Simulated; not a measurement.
Li₃P built on the BiF3 prototype, relaxed with r2SCAN, was run under altered settings. All numbers are computed, without spin polarisation but where a row says otherwise.

```xyz
4
Lattice="0.0000 2.9656 2.9656 2.9656 0.0000 2.9656 2.9656 2.9656 0.0000" Properties=species:S:1:pos:R:3 pbc="T T T"
Li    1.4828    1.4828    1.4828
Li    4.4484    4.4484    4.4484
Li    2.9656    2.9656    2.9656
P     0.0000    0.0000    0.0000
```

The base run's other keys:
```yaml
kpoints:
  mp_grid: { grid: [4, 4, 4] }
hamiltonian:
  xc: hse06
scf:
  occupations: { method: fixed }
  n_extra_bands: 5
```

It takes 10 iterations with 965 plane waves at 420 eV and 8 k points, and leaves a mean stress of -0.61 GPa. The gap over this mesh is 2.156 eV. It ran on 4 threads of Arm Neoverse N1, on a shared host.

Outcomes, with energy and stress as changes against the base:

| setting | outcome | ΔF (meV/atom) | Δ mean stress (GPa) | gap on the mesh (eV) | iterations | wall time |
| --- | --- | --- | --- | --- | --- | --- |
| PBE hybrid, exx coeff 0.05, omega 0.3 1/Å | converged | – | +0.6 | 1.592 | 9 | 6.4 s |
| PBE hybrid, exx coeff 0.05, omega 0.1 1/Å | converged | – | +0.6 | 1.684 | 9 | 6.3 s |
| scf.mixing.preconditioner: kerker | converged | 0.0 | 0.0 | 2.156 | 11 | 6.4 s |

A dash marks a value that wasn't obtained or can't be compared. Stress is positive in compression. The base took 6.4 s.

- PBE hybrid, exx coeff 0.05, omega 0.3 1/Å. That is 5 % exact exchange, screened with ω = 0.3 1/Å, against HSE06's 25 % screened at 0.208 1/Å. The mean stress moves by +0.6 GPa and the gap on the mesh by -0.564 eV (to 1.592). Totals of different functionals aren't comparable.
- PBE hybrid, exx coeff 0.05, omega 0.1 1/Å. That is 5 % exact exchange, screened with ω = 0.1 1/Å, against HSE06's 25 % screened at 0.208 1/Å. The mean stress moves by +0.6 GPa and the gap on the mesh by -0.473 eV (to 1.684). Totals of different functionals aren't comparable. The program warns that on this mesh the truncation of the exchange isn't bounded, so part of the change can be an error of the mesh.

Within 1 meV an atom, 0.1 GPa and 0.005 eV of the base stay: scf.mixing.preconditioner: kerker.

The stress of a hybrid is loosely converged in these runs.

The meshes of the hybrids are coarse, so their gaps aren't converged to the digits shown.
